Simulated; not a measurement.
Input

```yaml
crystal:
  lattice:
    - [0.0, 1.7962463894, 1.7962463894]
    - [1.7962463894, 0.0, 1.7962463894]
    - [1.7962463894, 1.7962463894, 0.0]
  atoms:
    - { symbol: Ni, position: [0.0, 0.0, 0.0] }
hamiltonian:
  xc: pbesol
  pseudopotentials:
    kind: paw
    paw:
      Ni: "pseudopotentials/Ni.paw"
basis:
  ecutwfc: 420
  fft_grid_basis: typed
kpoints:
  mp_grid: { grid: [26, 26, 26], shift: [0, 0, 0] }
magnetization:
  spin_polarized: false
scf:
  occupations: { method: fermi_dirac, width: 0.1 }
output:
  stress: true
```

Output

```
Warning: the record states the generating functional pbe (its physics header spells it `PBE`), which answers neither for hamiltonian.xc's functional nor for the pbesol family's — results may be inconsistent (PPs are generated against a specific XC)
Engine: dft, x86_64-unknown-linux-gnu
Pseudopotentials: kind: paw
Pseudopotential: Ni, paw, valence charge 18, recommended cutoff 420 eV (normal) 
Functional definition: PBEsol
  exchange = pbesol_x
  correlation = pbesol_c
Crystal: 1 atoms, lattice volume = 11.591 Å³
Basis set: ecut = 420 eV, 259 PW (Γ)
Bands: 13, of which v1, the nominal top of the filled ones, is band 9 counted from 1 (8 counted from 0)
Symmetry: 48 space group operations
Space group: Fm-3m (ITA 225), of the structure as read, at distance tolerance 2.3e-5 Å
k-points: 511 of 17576
Non-local potential: Ni, projectors of the file, l = 0: 3, l = 1: 2, l = 2: 3, l = 3: 1
PAW form: soft (Blöchl's): semilocal exchange-correlation on the pseudo side does not see the compensation charge
PAW frozen core: Ni, regenerated for the run's functional, and the local potential with it (the file was generated under x = pbe(κ = 0.804, μ = 0.2195149727645171), c = pbe(β = 0.06672455060314922))
PAW one-centre angular grid: Ni, 590 points (default); XC on 64 Gauss nodes
Initial density: superposition of atomic densities (neutral atoms: chi_scale 0, normalization atom), corrected by the library's trained network
Initial wavefunctions: pseudopotential atomic-orbital guess
Functional: x = pbesol(κ = 0.804, μ = 0.12345679012345678), c = pbesol(β = 0.046)
SCF iter   1: F=—  HF=-5804.892406 eV  |F-HF|=—  |Δ(HF+E_count)|=         —  Δρ=2.66e-2  dr2=4.43e-2  ethr=1.77e-3  ⟨swp⟩=5.1  Hψ=34851  notcnv=0
SCF iter   2: F=—  HF=-5804.883819 eV  |F-HF|=—  |Δ(HF+E_count)|=   8.59e-3  Δρ=3.75e-3  dr2=9.03e-4  ethr=2.46e-4  ⟨swp⟩=2.0  Hψ=12461  notcnv=0
SCF iter   3: F=—  HF=-5804.883769 eV  |F-HF|=—  |Δ(HF+E_count)|=   5.03e-5  Δρ=7.88e-4  dr2=3.40e-5  ethr=5.02e-6  ⟨swp⟩=1.2  Hψ=6928  notcnv=0
SCF iter   4: F=—  HF=-5804.883788 eV  |F-HF|=—  |Δ(HF+E_count)|=   1.98e-5  Δρ=2.09e-5  dr2=1.27e-8  ethr=1.89e-7  ⟨swp⟩=2.0  Hψ=9016  notcnv=0
iter 5 did not close the SCF: its close was put off for the readings that it lacked (scf_convergence_deferred on its scf_iter line)
SCF iter   5: F=-5804.883788 eV  HF=-5804.883788 eV  |F-HF|=2.42e-9  |Δ(HF+E_count)|=   2.13e-8  Δρ=6.14e-6  dr2=8.00e-10  ethr=7.08e-11  ⟨swp⟩=2.5  Hψ=12679  notcnv=0
SCF iter   6: F=-5804.883788 eV  HF=-5804.883788 eV  |F-HF|=1.82e-12  |Δ(HF+E_count)|=   2.61e-9  Δρ=4.98e-7  dr2=1.55e-11  ethr=4.45e-12  ⟨swp⟩=1.9  Hψ=20862  notcnv=0
SCF 1 converged in 6 iterations: F = -5804.883788 eV  dr2 = 1.55e-11
SCF converged after 6 iterations
Free energy (F): -5804.883788 eV
Harris-Foulkes:  -5804.883788 eV  (|F-HF|=1.82e-12)
Internal energy: -5804.790792 eV  (E = F + TS)
E sigma→0 (E₀):  -5804.837290 eV
Entropy (-TS):   -0.092996 eV (-92.996 meV/atom)
Fermi energy:    16.426862 eV
--- Per-component energies (eV) ---
  E_band       = -308.221042
  E_kinetic    = 281.247550
  E_local      = -3540.519344  (includes V_loc(G=0)·N_el)
  E_nonlocal   = 637.280911
  E_hartree    = 1473.236226
  E_xc         = -83.682130
  E_vxc        = -108.269782  (∫ρ·V_xc dr)
  E_paw        = -1595.425933  (= ΣΔE_a)
  E_vpaw       = -524.432971  (= ΣTr[D̂ρ^β])
  E_aug_tail   = 0.000436  (compensation charges beyond the density's cutoff)
  E_ewald      = -2977.125797
  E_core_change = 0.197289  (= ΣΔE_core)
  E_smearing   = -0.092996  (= −TS)
  E_closure    = -0.000000  (closes the sum)
  Σ components = -5804.883788   (vs F -5804.883788, Δ=0.00e0)
--- Stress (GPa, compression-positive) ---
      -19.912959       0.000000      -0.000000
       -0.000000     -19.912959      -0.000000
        0.000000      -0.000000     -19.912959
  P = ⅓ Tr σ = -19.9130 GPa (-199.130 kbar)
```

The PBEsol equation of state behind this took 5.3 s (wall time) on one thread (processor not recorded). The program was a development build.
